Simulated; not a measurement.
Computed with an electronic-structure code, DFT PBE, scalar-relativistic, plane waves, PAW. All cells share a 420 eV cutoff and Γ-centred k meshes spaced at most about 0.3 Å⁻¹ (about 0.25 or finer for metals, 2π included). No spin polarisation.

Temperature and zero-point effects are left out.

Compare these two cells of SiGe₄W, each relaxed at this level.

A.

```xyz
6
Lattice="4.2470 -4.3870 0.0000 4.2470 4.3870 0.0000 0.0000 0.0000 3.5145" Properties=species:S:1:pos:R:3 pbc="T T T"
Si    4.2470    0.0000    1.7572
Ge    4.2470   -2.5550    1.7572
Ge    4.2470    2.5550    1.7572
Ge    2.4808    0.0000    0.0000
Ge    6.0132    0.0000    0.0000
W     0.0000    0.0000    0.0000
```

B.

```xyz
6
Lattice="3.3805 0.0000 0.0000 -1.6902 2.9276 0.0000 0.0000 0.0000 10.8119" Properties=species:S:1:pos:R:3 pbc="T T T"
Si    0.0000    0.0000    5.4059
Ge    1.6902    0.9759    9.0492
Ge    1.6902    0.9759    3.7678
Ge    0.0000    1.9517    7.0440
Ge    0.0000    1.9517    1.7627
W     0.0000    0.0000    0.0000
```

Question: Which form is favoured at zero pressure, and by what margin per atom?

Answer: B is lower, by 89 meV/atom. A has space group Cmmm (No. 65), 21.8 Å³/atom and no gap on its mesh; B has space group P-3m1 (No. 164), 17.8 Å³/atom and no gap. Counting Ge or Si atoms around W (for each partner element, those within 1.25 times its shortest distance or 1.15 times the sum of covalent radii, where it is the nearest in units of that sum or under 1.3), A and B both have W 6. The denser one is the lower, and pressure would at first widen the difference. Even the lower one lies +0.43 eV/atom against the reference forms of the elements (uncorrected), so neither is stable at this level. Both come from invented guesses. The lowest form computed isn't among them: it has space group P4/mmm (No. 123), 18.6 Å³/atom and lies 53 meV/atom below the best shown.

These runs have no spin–orbit coupling, which can matter for W. Cells relaxed within their symmetry can be saddle points. Some candidate types were left out of the draw beforehand, so a known form may be missing.
